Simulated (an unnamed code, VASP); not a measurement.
# GaN: VASP beside the unnamed code

```xyz
2
Lattice="3.1784 0.0000 0.0000 -1.5892 2.7526 0.0000 0.0000 0.0000 23.8000" Properties=species:S:1:pos:R:3 pbc="T T T"
Ga    0.0000    1.8350    7.0000
N     1.5892    0.9175    7.0000
```

Alike in both runs: functional r2SCAN; dispersion rVV10; k mesh 12 × 12 × 1; occupations gaussian, width 0.03 eV; no spin polarisation.

The unnamed code relaxed the structure, and its values are those at the end. VASP's run is a single point on that final structure, the one shown.

|  | VASP | unnamed code |
| --- | --- | --- |
| version | VASP 6.6.1 | unnamed code |
| potentials or method | VASP PAW PBE potentials, release 64 (Ga_d, N) | scalar-relativistic, plane waves, PAW |
| plane-wave cutoff (eV) | 520 | 500 |
| valence electrons in the cell | 18 | 18 |

```tsv
	VASP	unnamed code	unnamed code less VASP
gap on the k mesh at the Fermi level (eV)	2.73	2.74	+0.006
least direct gap on the mesh (eV)	2.89	2.90	+0.015
```

The functional is the same, so the differences come from potentials, cutoffs and numerics. The unnamed code warned: «slab_cell_height_set».

Caveats: the PAW data sets were made with another functional, which shifts forces and pressure a little (VASP). r2SCAN opens gaps a little over a GGA but as a rule still falls short of measured ones.

How long it took:

- unnamed code: 76 s of wall time on 2 threads of an Intel Xeon Platinum 8375C (Ice Lake), started by `dft run input.yaml --threads 2 --pin off --max-ram 5120MiB --backend cpu --events-out ev --progress --plain --runs-dir out`.

Each time is that of a single run on a shared host, so it is rough. The unnamed code's time covers its whole relaxation, of 5 steps. The unnamed code was a development build.
